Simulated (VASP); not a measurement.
**MoS2: single point with PBE+D3(BJ)**

Slab: MoS2, a slab with vacuum.

```
CELL_PARAMETERS angstrom
3.13587 0.00000 0.00000
-1.56794 2.71575 0.00000
0.00000 0.00000 45.46584
ATOMIC_POSITIONS crystal
Mo 0.00000 0.00000 0.43509
Mo 0.33333 0.66667 0.56487
S 0.33333 0.66667 0.47028
S 0.66667 0.33333 0.39976
S 0.00000 0.00000 0.60027
S 0.66667 0.33333 0.52973
```

The cell was built by a generator and needn't be a form met in nature.

```json
{"Program": "VASP 6.6.1", "Task": "single point", "Functional": "PBE", "Dispersion": "D3(BJ)", "Potentials or basis": "VASP PAW PBE potentials, release 64 (Mo_sv, S)", "Cutoff": "520 eV", "k mesh": "18 × 18 × 1", "Occupations": "gaussian, width 0.1 eV", "Spin": "no spin polarisation"}
```

```yaml
Largest_force: 0.015 eV/Å
Band_gap_on_the_k_mesh: none (metal or under the smearing width)
Dispersion_energy_per_atom: -0.385 eV
Work_function_of_the_upper_face: 5.09 eV
Work_function_of_the_lower_face: 5.05 eV
```

Forces in eV/Å, atoms in the order of the input:
```
Mo   0.000  0.000  0.001
Mo   0.000  0.000 -0.005
S    0.000  0.000 -0.014
S    0.000  0.000  0.006
S    0.000  0.000 -0.003
S    0.000  0.000  0.015
```

Levels at points of the mesh, in eV from the Fermi level:
```
           k point  band 22  band 23  band 24  band 25  band 26  band 27  band 28  band 29  band 30  band 31
(0.00, 0.00, 0.00)    -0.87    -0.87    -0.85    -0.85    -0.39    -0.15    -0.15    -0.04    -0.04     3.14
(0.50, 0.00, 0.00)    -2.70    -2.29    -2.17    -1.64    -1.42     1.28     1.31     1.84     1.97     3.19
```

Run time: 7.2 min on 1 thread of Intel(R) Xeon(R) 6975P-C (Granite Rapids), with other jobs on the host, peak memory 0.73 GiB.
